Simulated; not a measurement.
# H-SiSi-Cl chair bilayer (AA) in a perpendicular field, part 2 of 4

What dipole does a perpendicular field induce in the H-SiSi-Cl chair bilayer (AA), and does the gap follow? A positive field points along +c.

Plane-wave DFT, r2SCAN-D4, built-in PAW.

So far. Step 2 (Relaxation): The lattice constant a goes from 3.663 to 3.871 Å.

**3. Single point, field 0**

A sawtooth potential applies the field, turning back in the middle of the vacuum. With the dipole correction the typed value is the field outside the slab. The induced dipole is small, so the SCF threshold is tight.

The cell differs from the one that the last finished run ended in (c 53.580 → 28.795 Å).

input.yaml reads:

```yaml
crystal:
  lattice:
    - [3.871042626, 0.0, 0.0]
    - [-1.935521313, 3.3524212532, 0.0]
    - [0.0, 0.0, 28.7946344142]
  atoms:
    - { symbol: Cl, position: [0.6666666667, 0.3333333333, 0.3125582312] }
    - { symbol: Si, position: [0.6666666667, 0.3333333333, 0.3841299888] }
    - { symbol: Si, position: [0.3333333333, 0.6666666667, 0.4094667993] }
    - { symbol: H, position: [0.3333333333, 0.6666666667, 0.4613227114] }
    - { symbol: Cl, position: [0.6666666667, 0.3333333333, 0.5385943388] }
    - { symbol: Si, position: [0.6666666667, 0.3333333333, 0.6101731762] }
    - { symbol: Si, position: [0.3333333333, 0.6666666667, 0.6355241887] }
    - { symbol: H, position: [0.3333333333, 0.6666666667, 0.6874417688] }
kpoints:
  mp_grid: { grid: [18, 18, 1] }
  band_path:
    path: [[0, 0, 0], [0.5, 0, 0], [0.33333333, 0.33333333, 0], [0, 0, 0]]
    npoints: 16
hamiltonian:
  xc: r2scan
  dispersion: d4
scf:
  occupations: { method: fermi_dirac, width: 0.05 }
  convergence: { dr2_threshold: 1.0e-10 }
efield:
  axis: 3
  dipole_correction: true
  ramp_position: 0.97
  ramp_width: 0.06
  amplitude: 0
output:
  dos: { projected: true, e_range: [-6, 5] }
  bader: true
  write_potential: true
  write_density: true
  volumetric_format: npy
  elf: true
```

Run with:

```bash
> dft run input.yaml --threads 4 --pin off --max-ram 6144MiB --backend cpu --events-out ev --progress --plain --runs-dir out
```

Numbers of over 12 decimals in the logs are rounded to 6 here.

Output:

```text
[...]
Crystal: 8 atoms, lattice volume = 373.678 Å³
Basis set: ecut = 500 eV, 9435 PW (Γ), exchange–correlation on 120×120×864 points (64 copies of the dense FFT grid, shifted against one another)
Bands: 24, of which v1, the nominal top of the filled ones, is band 16 counted from 1 (15 counted from 0)
Symmetry: 6 space group operations
[...]
k-points: 37 of 324 (time reversal used)
[...]
SCF iter   1: F=—  HF=-4758.606928 eV  |F-HF|=—  |Δ(HF+E_count)|=         —  Δρ=3.25e-3  dr2=5.96e-2  dr2_τ=6.19e-2  ethr=1.77e-3  p=0.158 e·Å  D=7.68e-2 V/Å  ΔV_dip=-2.21 eV  dr2_dipole=4.24e-5  V_vac-E_F(+/−)=3.37/5.58 eV  ⟨swp⟩=9.9  Hψ=6498  notcnv=0  defer=8
efield: sawtooth ramp at fractional position 0.9700 (set: `efield.ramp_position`, or a place that a band, a saddle search or an elastic batch's reference lends), width 0.0600; the density the first Hamiltonian is built on has a dipole p = 0.158 e·Å; the dipole correction subtracts the counter field D = 7.68e-2 V/Å, which shifts the + side's vacuum level by -2.21 eV against the − side's; the planar-averaged density in the ramp window peaks in size at 2.7e-6 e/Å³
[...]
SCF iter   2: F=—  HF=-4758.611286 eV  |F-HF|=—  |Δ(HF+E_count)|=   4.36e-3  Δρ=1.75e-3  dr2=1.90e-2  dr2_τ=3.02e-4  ethr=1.86e-4  p=0.152 e·Å  D=7.35e-2 V/Å  ΔV_dip=-2.12 eV  dr2_dipole=2.40e-3  V_vac-E_F(+/−)=3.53/5.65 eV  ⟨swp⟩=4.3  Hψ=2215  notcnv=0  defer=86
[...]
SCF iter  12: F=-4758.608909 eV  HF=-4758.608909 eV  |F-HF|=1.02e-10  |Δ(HF+E_count)|=   1.70e-9  Δρ=4.48e-8  dr2=8.73e-12  dr2_τ=1.81e-13  ethr=1.00e-12  p=0.170 e·Å  D=8.25e-2 V/Å  ΔV_dip=-2.38 eV  dr2_dipole=1.83e-13  V_vac-E_F(+/−)=3.37/5.75 eV  ⟨swp⟩=13.8  Hψ=4037  notcnv=0
SCF 1 converged in 12 iterations: F = -4758.608909 eV  dr2 = 8.73e-12
[...]
NSCF: frozen V_eff on 49 k-points
efield: sawtooth ramp at fractional position 0.9700 (kept from the solve that this one continues, or follows in the run), width 0.0600; the density the first Hamiltonian is built on has a dipole p = 0.170 e·Å; the dipole correction subtracts the counter field D = 8.25e-2 V/Å, which shifts the + side's vacuum level by -2.38 eV against the − side's; the planar-averaged density in the ramp window peaks in size at 2.3e-7 e/Å³
[...]
SCF converged after 12 iterations
Free energy (F): -4758.608909 eV
[...]
Internal energy: -4758.608904 eV  (E = F + TS)
E sigma→0 (E₀):  -4758.608907 eV
Entropy (-TS):   -0.000005 eV (-0.001 meV/atom)
Fermi energy:    -0.915539 eV
Dipole field:    D = 0.082550 V/Å  (p = 0.170472 e·Å, saw-weighted, corrected)
Work function:   Φ+ = 3.3710 eV   Φ− = 5.7480 eV
Levels:          The Fermi level and band energies are counted from a zero that moves with the ramp; work functions are not
[...]
--- Band table (eV; the first three rows and the last of 37) ---
  k-point 0: bands = [... 12 lower, -2.5801, -2.5801, -1.3452, -1.3452, -0.4237, 0.7883, 1.4080, 1.4080, ... 4 higher]
  k-point 1: bands = [... 12 lower, -2.8541, -2.6436, -1.6200, -1.4087, -0.2261, 0.9879, 1.3787, 1.5454, ... 4 higher]
  k-point 2: bands = [... 12 lower, -3.4259, -2.8079, -2.1924, -1.5725, 0.0774, 1.2862, 1.3279, 1.9269, ... 4 higher]
  k-point 36: bands = [... 12 lower, -5.1040, -4.9291, -3.8534, -3.7014, 1.2996, 2.1106, 2.6554, 3.0339, ... 4 higher]
--- Bader charges: 8 sites ---
  site symbol  charge [e]  shift [e]
     0     Cl     -0.7554     0.0038
     1     Si      0.6944     0.0073
     2     Si      0.7216     0.0156
     3      H     -0.6549     0.0045
     4     Cl     -0.7602     0.0038
     5     Si      0.6977     0.0068
     6     Si      0.7178     0.0150
     7      H     -0.6610     0.0045
  estimated error of the sums over rays = 3.6e-4 e
```

Elapsed: 73 s, on 4 threads of Arm Neoverse V1, shared host; peak memory 1.5 GiB.

In the SCF lines HF is the Harris–Foulkes energy and dr2 the Hartree energy of the density residual, in eV; the loop may stop once dr2 is under the threshold and the program's other checks hold. Hψ counts applications of the Hamiltonian.

Numbers from this step:

```yaml
dipole_along_the_normal: 0.1705 e·Å
gap_along_the_path: 0.9035 eV
smallest_direct_gap_along_the_path: 0.9215 eV
step_between_the_vacuum_levels: -2.377 eV
ionisation_energy_upper_face: 3.801 eV
electron_affinity_upper_face: 2.897 eV
ionisation_energy_lower_face: 6.178 eV
gap_the_smaller_of_path_and_mesh: 0.9035 eV
```

Running mean over a fixed 2.5 Å (it still follows the layers) of the planar mean; the ramp of the sawtooth is left out. Electron's electrostatic potential energy less the Fermi level against z:

| z (Å) | electron's electrostatic potential energy less the Fermi level (eV) |
| --- | --- |
| 4 | 5.75 |
| 5 | 5.75 |
| 6 | 5.74 |
| 7 | 5.47 |
| 8 | 2.69 |
| 9 | 0.746 |
| 10 | -2.78 |
| 11 | -5.81 |
| 12 | -5.32 |
| 13 | 0.116 |
| 14 | 2.33 |
| 15 | 0.223 |
| 16 | -2.00 |
| 17 | -5.68 |
| 18 | -7.52 |
| 19 | -4.21 |
| 20 | 1.33 |
| 21 | 2.93 |
| 22 | 3.35 |
| 23 | 3.37 |
| 24 | 3.37 |
| 25 | 3.37 |

The density of states has structure finer than the step of the table below, so its rows give means over 0.2 eV, whole bins alone (the curve runs from -6 to 2.46 eV). Peaks (eV: height): -5.72: 8.67, -4.87: 8.57, -4.81: 8.02, -4.51: 11.9, -4.24: 12.2, -4.18: 8.89, -2.94: 12.8.

Table of density of states by energy, zero at the Fermi level of the run, which the smearing sets inside the gap; means over each step:

| energy (eV) | density of states (states/eV a cell) |
| --- | --- |
| -5.8 | 4.07 |
| -5.6 | 4.08 |
| -5.4 | 3.81 |
| -5.2 | 2.17 |
| -5.0 | 5.12 |
| -4.8 | 5.88 |
| -4.6 | 5.75 |
| -4.4 | 6.40 |
| -4.2 | 7.88 |
| -4.0 | 5.45 |
| -3.8 | 3.87 |
| -3.6 | 4.39 |
| -3.4 | 3.58 |
| -3.2 | 3.19 |
| -3.0 | 7.10 |
| -2.8 | 3.96 |
| -2.6 | 2.84 |
| -2.4 | 2.31 |
| -2.2 | 2.01 |
| -2.0 | 1.91 |
| -1.8 | 2.00 |
| -1.6 | 1.77 |
| -1.4 | 1.08 |
| -1.2 | 0.820 |
| -1.0 | 0.670 |
| -0.8 | 0.563 |
| -0.6 | 0.467 |
| -0.4 | 0.107 |
| -0.2 | 0 |
| 0.0 | 0 |
| 0.2 | 0 |
| 0.4 | 0.0332 |
| 0.6 | 0.819 |
| 0.8 | 1.07 |
| 1.0 | 1.39 |
| 1.2 | 1.42 |
| 1.4 | 1.02 |
| 1.6 | 1.02 |
| 1.8 | 2.26 |
| 2.0 | 4.15 |
| 2.2 | 4.44 |

Projected DOS per atom over height of the atomic layer and energy from the Fermi level. Layers: Cl Si Si H Cl Si Si H from below.

Ten even steps from '0' (0.00 states/eV) to '9' (2.07 states/eV), each cell a mean:
```
03201530
01101410
00000210
00000220
00000210
00000000
00000000
00000000
00100000
01100000
21300000
21200010
30200110
60212120
91212120
72103120
52215020
73319121
63318210
42205210
00006332
00008341
```
Columns: height of the atomic layer (Å) from 9 to 19.8 (not evenly spaced); rows upwards: energy from the Fermi level (eV) from -5.96 to 2.41.

Electronic bands along the path, in eV, zero at the Fermi level of the run, which the smearing sets inside the gap:

| point | band 13 | band 14 | band 15 | band 16 | band 17 | band 18 | band 19 | band 20 |
| --- | --- | --- | --- | --- | --- | --- | --- | --- |
| Γ | -1.66 | -1.66 | -0.43 | -0.43 | 0.49 | 1.70 | 2.32 | 2.32 |
| halfway | -3.29 | -2.53 | -2.42 | -1.18 | 0.90 | 2.10 | 2.38 | 3.55 |
| M | -3.56 | -3.08 | -2.87 | -1.63 | 0.47 | 1.68 | 1.81 | 2.96 |
| halfway | -4.07 | -3.60 | -3.00 | -2.35 | 1.95 | 2.24 | 3.11 | 3.45 |
| K | -4.19 | -4.01 | -2.94 | -2.79 | 2.22 | 3.03 | 3.57 | 3.95 |
| halfway | -3.55 | -3.02 | -2.58 | -1.78 | 1.85 | 2.66 | 3.02 | 3.40 |
| Γ | -1.66 | -1.66 | -0.43 | -0.43 | 0.49 | 1.70 | 2.32 | 2.32 |

ELF in the ca plane at fractional y = 0.333, with atoms of Cl and Si within 0.2 Å of it. It is the smooth field of the valence electrons, not physical close to the nuclei.

Ten even steps from '0' (0.00) to '9' (0.89), each cell a mean:
```
00000000147999743599973100027999743699963111
00000000269999986358863000059999875468862000
00000000369965897233442000169965897233442000
00000000369955898233442000169855897233441000
00000000269999986347762000159999986357752000
00000000258999853589973100037999753699963100
00000000024676411589863221003676412589863234
00000000000010000367643454100010001467643467
00000000000000000367643465100000001367643468
00000000013565311589863231002565311589853245
```
Columns run along c (16.0 Å, from fractional 0.16 to 0.71 of the cell), rows up along a (3.9 Å). Atoms in or near the plane, at fractional coordinates: Cl at (0.31, 0.67), Si at (0.38, 0.67), Cl at (0.54, 0.67), Si at (0.61, 0.67).

Valence density in the ca plane at fractional y = 0.333, with atoms of Cl and Si within 0.2 Å of it. It is the smooth field of the valence electrons, not physical close to the nuclei.

Ten even steps from '0' (0.0 e/Å³) to '9' (1.7 e/Å³), each cell a mean:
```
00000000000233211122210000000233111122110000
00000000002698632122210000002698532122210000
00000000003966953101110000014957953101110000
00000000003945963101110000014846953101110000
00000000002799632112210000002799632112210000
00000000000233211122210000001243211122210000
00000000000000000011110000000000000111110000
00000000000000000011110000000000000011100000
00000000000000000011110000000000000011100000
00000000000000000011110000000000000011110000
```
Columns run along c (16.0 Å, from fractional 0.16 to 0.71 of the cell), rows up along a (3.9 Å). Atoms in or near the plane, at fractional coordinates: Cl at (0.31, 0.67), Si at (0.38, 0.67), Cl at (0.54, 0.67), Si at (0.61, 0.67).

Electrostatic potential energy in the ca plane at fractional y = 0.333, with atoms of Cl and Si within 0.2 Å of it. With pseudopotentials it is smooth inside the atoms' cores, unlike the true potential.

Ten even steps from '0' (-55 eV) to '9' (4 eV), each cell a mean:
```
99999999999988998878899999999988998878899999
99999999998633687424789999998533687424789999
99999999997200375000489999996200374000489999
99999999997200265000489999996100274000489999
99999999998523587313689999998523686313689999
99999999999988898777899999999888898777899999
99999999999999999988899999999999999988889999
99999999999999999998889999999999999998889999
99999999999999999998889999999999999998889999
99999999999999999998899999999999999988889999
```
Columns run along c (16.0 Å, from fractional 0.16 to 0.71 of the cell; values clipped at the 3rd and 97th percentile), rows up along a (3.9 Å). Atoms in or near the plane, at fractional coordinates: Cl at (0.31, 0.67), Si at (0.38, 0.67), Cl at (0.54, 0.67), Si at (0.61, 0.67).

The gap is 0.90 eV, with the valence edge 3.80 eV and the conduction edge 2.90 eV under the upper vacuum level.

**4. Atoms held, field 0.1 V/Å**

Edit input.yaml of step 3 so:

```diff
@@ -28,8 +28,6 @@
   dipole_correction: true
-  ramp_position: 0.97
-  ramp_width: 0.06
-  amplitude: 0
+  ramp_position: 0.9309
+  ramp_width: 0.1136
+  amplitude: 0.1
 output:
-  dos: { projected: true, e_range: [-6, 5] }
-  bader: true
   write_potential: true
@@ -37,2 +35 @@
   volumetric_format: npy
-  elf: true
```

Output:

```text
[...]
Crystal: 8 atoms, lattice volume = 373.678 Å³
Basis set: ecut = 500 eV, 9435 PW (Γ), exchange–correlation on 120×120×864 points (64 copies of the dense FFT grid, shifted against one another)
Bands: 24, of which v1, the nominal top of the filled ones, is band 16 counted from 1 (15 counted from 0)
Symmetry: 6 space group operations
[...]
k-point 0: bands = [... 12 lower, -2.5001, -2.5001, -1.4638, -1.4638, -0.3401, 0.6738, 1.4909, 1.4909, ... 4 higher]
  k-point 1: bands = [... 12 lower, -2.7748, -2.5639, -1.7391, -1.5274, -0.1426, 0.8732, 1.4628, 1.6283, ... 4 higher]
  k-point 2: bands = [... 12 lower, -3.3491, -2.7288, -2.3136, -1.6919, 0.1608, 1.1776, 1.4092, 2.0097, ... 4 higher]
  k-point 36: bands = [... 12 lower, -5.0443, -4.8819, -3.9917, -3.8257, 1.3734, 2.1974, 2.5543, 3.1267, ... 4 higher]
[key lines of the parts left out:]
SCF converged after 13 iterations
Free energy (F): -4758.629218 eV
Fermi energy:    -0.932884 eV
Dipole field:    D = 0.114132 V/Å  (p = 0.235692 e·Å, saw-weighted, corrected)
```

It took 45 s on 4 threads; peak memory 1.5 GiB.

The dipole is 0.236 e·Å, 0.0652 e·Å from its value without field, and the gap 1.106 eV.

**5. Single point, field -0.1 V/Å**

Edit input.yaml of step 4 so:

```diff
@@ -30,3 +30,3 @@
   ramp_width: 0.1136
-  amplitude: 0.1
+  amplitude: -0.1
 output:
```

Output:

```text
[...]
Crystal: 8 atoms, lattice volume = 373.678 Å³
Basis set: ecut = 500 eV, 9435 PW (Γ), exchange–correlation on 120×120×864 points (64 copies of the dense FFT grid, shifted against one another)
Bands: 24, of which v1, the nominal top of the filled ones, is band 16 counted from 1 (15 counted from 0)
Symmetry: 6 space group operations
[...]
k-point 0: bands = [... 12 lower, -2.7181, -2.7181, -1.2863, -1.2863, -0.5656, 0.8429, 1.2669, 1.2669, ... 4 higher]
  k-point 1: bands = [... 12 lower, -2.9915, -2.7814, -1.5606, -1.3495, -0.3679, 1.0428, 1.2356, 1.4044, ... 4 higher]
  k-point 2: bands = [... 12 lower, -3.5606, -2.9451, -2.1306, -1.5127, -0.0644, 1.1704, 1.3504, 1.7858, ... 4 higher]
  k-point 36: bands = [... 12 lower, -5.2215, -5.0224, -3.7743, -3.6345, 1.1642, 1.9629, 2.6991, 2.8806, ... 4 higher]
[key lines of the parts left out:]
SCF converged after 12 iterations
Free energy (F): -4758.595129 eV
Fermi energy:    -0.957141 eV
Dipole field:    D = 0.050888 V/Å  (p = 0.105088 e·Å, saw-weighted, corrected)
```

Run time: 45 s. Hardware: 4 threads; peak memory 1.5 GiB; 2.9 min of CPU time.

The dipole is 0.105 e·Å, -0.0654 e·Å from its value without field, and the gap 0.702 eV.

**6. Atoms held, field 0.5 V/Å**

Edit input.yaml of step 5 so:

```diff
@@ -28,5 +28,5 @@
   dipole_correction: true
-  ramp_position: 0.9309
-  ramp_width: 0.1136
-  amplitude: -0.1
+  ramp_position: 0.8742
+  ramp_width: 0.227
+  amplitude: 0.5
 output:
```

Output:

```text
[...]
Crystal: 8 atoms, lattice volume = 373.678 Å³
Basis set: ecut = 500 eV, 9435 PW (Γ), exchange–correlation on 120×120×864 points (64 copies of the dense FFT grid, shifted against one another)
Bands: 24, of which v1, the nominal top of the filled ones, is band 16 counted from 1 (15 counted from 0)
Symmetry: 6 space group operations
[...]
k-point 0: bands = [... 12 lower, -2.0650, -2.0650, -1.8277, -1.8277, 0.1065, 0.3262, 1.9375, 1.9375, ... 4 higher]
  k-point 1: bands = [... 12 lower, -2.3416, -2.1296, -2.1051, -1.8921, 0.3018, 0.5253, 1.9109, 2.0748, ... 4 higher]
  k-point 2: bands = [... 12 lower, -2.9245, -2.6875, -2.2968, -2.0587, 0.6030, 0.8297, 1.8551, 2.1030, ... 4 higher]
  k-point 36: bands = [... 12 lower, -4.6914, -4.5753, -4.4281, -4.1547, 1.6989, 2.3323, 2.5764, 3.0337, ... 4 higher]
[key lines of the parts left out:]
SCF converged after 13 iterations
Free energy (F): -4758.775547 eV
Fermi energy:    -0.890063 eV
Dipole field:    D = 0.240086 V/Å  (p = 0.495795 e·Å, saw-weighted, corrected)
```

Wall time 47 s (4 threads); peak memory 1.5 GiB; 3 min of CPU time.

The dipole is 0.496 e·Å, 0.325 e·Å from its value without field, and the gap 1.920 eV.

**7. Atoms held, field -0.3 V/Å**

Edit input.yaml of step 6 so:

```diff
@@ -28,6 +28,8 @@
   dipole_correction: true
-  ramp_position: 0.8742
-  ramp_width: 0.227
-  amplitude: 0.5
+  ramp_position: 0.9284
+  ramp_width: 0.1185
+  amplitude: -0.3
 output:
+  dos: { projected: true, e_range: [-6, 5] }
+  bader: true
   write_potential: true
@@ -35 +37,2 @@
   volumetric_format: npy
+  elf: true
```

Output:

```text
[...]
Crystal: 8 atoms, lattice volume = 373.678 Å³
Basis set: ecut = 500 eV, 9435 PW (Γ), exchange–correlation on 120×120×864 points (64 copies of the dense FFT grid, shifted against one another)
Bands: 24, of which v1, the nominal top of the filled ones, is band 16 counted from 1 (15 counted from 0)
Symmetry: 6 space group operations
[...]
--- Bader charges: 8 sites ---
  site symbol  charge [e]  shift [e]
     0     Cl     -0.7444     0.0038
     1     Si      0.7229     0.0042
     2     Si      0.6944     0.0124
     3      H     -0.6633     0.0044
     4     Cl     -0.7522     0.0038
     5     Si      0.7255     0.0036
     6     Si      0.6894     0.0119
     7      H     -0.6723     0.0044
  estimated error of the sums over rays = 3.4e-4 e
[key lines of the parts left out:]
SCF converged after 14 iterations
Free energy (F): -4758.587340 eV
Fermi energy:    -0.983777 eV
Dipole field:    D = -0.013767 V/Å  (p = -0.028430 e·Å, saw-weighted, corrected)
```

Run time: 76 s. Hardware: 4 threads; peak memory 1.5 GiB; 5 min of CPU time.

The dipole is -0.0284 e·Å, -0.199 e·Å from its value without field, and the gap 0.336 eV.

**8. Response, atoms held**

This step: plane-wave DFT, r2SCAN-D4, built-in PAW; response to a field along the normal, atoms held.

The dipoles give the slope, and the difference of two potentials shows where the field is screened.

This step gave:

| Quantity | Value |
| --- | --- |
| equivalent conductor thickness p/(ε₀AE) | 9.105 Å |
| distance between the outer atoms | 10.79 Å |

The dipole of the cell by applied field:

| applied field (V/Å) | dipole of the cell (e·Å) |
| --- | --- |
| -0.300 | -0.0284 |
| -0.100 | 0.105 |
| 0.000 | 0.170 |
| 0.100 | 0.236 |
| 0.500 | 0.496 |

Local field over the applied field, running mean. From the potentials at -0.1 and 0.1 V/Å; running mean over 2.5 Å. The local field over applied field by z:

| z (Å) | local field over applied field |
| --- | --- |
| 4.5 | 1.000 |
| 5.0 | 1.000 |
| 5.5 | 0.998 |
| 6.0 | 0.992 |
| 6.5 | 0.970 |
| 7.0 | 0.905 |
| 7.5 | 0.775 |
| 8.0 | 0.611 |
| 8.5 | 0.452 |
| 9.0 | 0.323 |
| 9.5 | 0.246 |
| 10.0 | 0.195 |
| 10.5 | 0.154 |
| 11.0 | 0.148 |
| 11.5 | 0.157 |
| 12.0 | 0.171 |
| 12.5 | 0.262 |
| 13.0 | 0.409 |
| 13.5 | 0.505 |
| 14.0 | 0.516 |
| 14.5 | 0.479 |
| 15.0 | 0.403 |
| 15.5 | 0.311 |
| 16.0 | 0.244 |
| 16.5 | 0.194 |
| 17.0 | 0.153 |
| 17.5 | 0.146 |
| 18.0 | 0.156 |
| 18.5 | 0.168 |
| 19.0 | 0.259 |
| 19.5 | 0.426 |
| 20.0 | 0.583 |
| 20.5 | 0.721 |
| 21.0 | 0.850 |
| 21.5 | 0.939 |
| 22.0 | 0.979 |
| 22.5 | 0.994 |
| 23.0 | 0.998 |
| 23.5 | 1.000 |
| 24.0 | 1.000 |
| 24.5 | 1.000 |

Electrons, planar mean, per unit field. The induced electron density by z:

| z (Å) | induced electron density (e/Å³ per V/Å) |
| --- | --- |
| 4.5 | 2.9e-7 |
| 5.0 | 1.3e-6 |
| 5.5 | 5.8e-6 |
| 6.0 | 2.5e-5 |
| 6.5 | 1.1e-4 |
| 7.0 | 4.2e-4 |
| 7.5 | 0.00142 |
| 8.0 | 0.00338 |
| 8.5 | 0.00348 |
| 9.0 | 3.5e-4 |
| 9.5 | -1.6e-4 |
| 10.0 | -0.00141 |
| 10.5 | 7.2e-4 |
| 11.0 | 0.00319 |
| 11.5 | -5.9e-4 |
| 12.0 | -0.00288 |
| 12.5 | -5.0e-4 |
| 13.0 | -0.00124 |
| 13.5 | -0.00269 |
| 14.0 | -5.9e-4 |
| 14.5 | 0.00243 |
| 15.0 | 0.00328 |
| 15.5 | 3.8e-4 |
| 16.0 | -1.1e-4 |
| 16.5 | -0.00133 |
| 17.0 | 6.5e-4 |
| 17.5 | 0.00319 |
| 18.0 | -5.5e-4 |
| 18.5 | -0.00289 |
| 19.0 | -4.2e-4 |
| 19.5 | -0.00114 |
| 20.0 | -0.00321 |
| 20.5 | -0.00209 |
| 21.0 | -8.6e-4 |
| 21.5 | -2.8e-4 |
| 22.0 | -8.2e-5 |
| 22.5 | -2.3e-5 |
| 23.0 | -6.1e-6 |
| 23.5 | -1.6e-6 |
| 24.0 | -4.3e-7 |
| 24.5 | -1.1e-7 |

The smaller of the gaps on the path and on the k-mesh, counted as 0 under 0.03 eV. Gap against applied field:

| applied field (V/Å) | gap (eV) |
| --- | --- |
| -0.300 | 0.336 |
| -0.100 | 0.702 |
| 0.000 | 0.903 |
| 0.100 | 1.11 |
| 0.500 | 1.92 |

By hand: between -0.1 and 0.1 V/Å the dipole changes by 0.1306 e·Å, a slope of 0.6530 e·Å²/V. A perfect conductor of thickness t has p = ε₀AEt, so t = 180.95 × 0.6530 / 12.977 = 9.11 Å (e/ε₀ = 180.95 V·Å, A in Å²).

The induced dipole is that of a conductor 9.11 Å thick.

(Part 2 of 4 ends here.)

[Logs are printed without paths, hosts, clocks, repeated set-up lines and the standing remarks that a program may print on its own settings, such as how far it seeks lower states.]

[Hosts, paths, dates, database ids (printed as entryN), source tags and the programs' standing remarks are cut or masked in the printed files.]

[Maps of the electrostatic potential energy from the program leave out the sawtooth potential of an applied field or a dipole correction, so their vacuum need not be flat; planar profiles and work functions include it.]

[The density of states shown here was stored with 400 of the rows of the run's finer table, so its peaks can read low, often by over a quarter, or be missed, and its means over a window can be off by a tenth or more.]
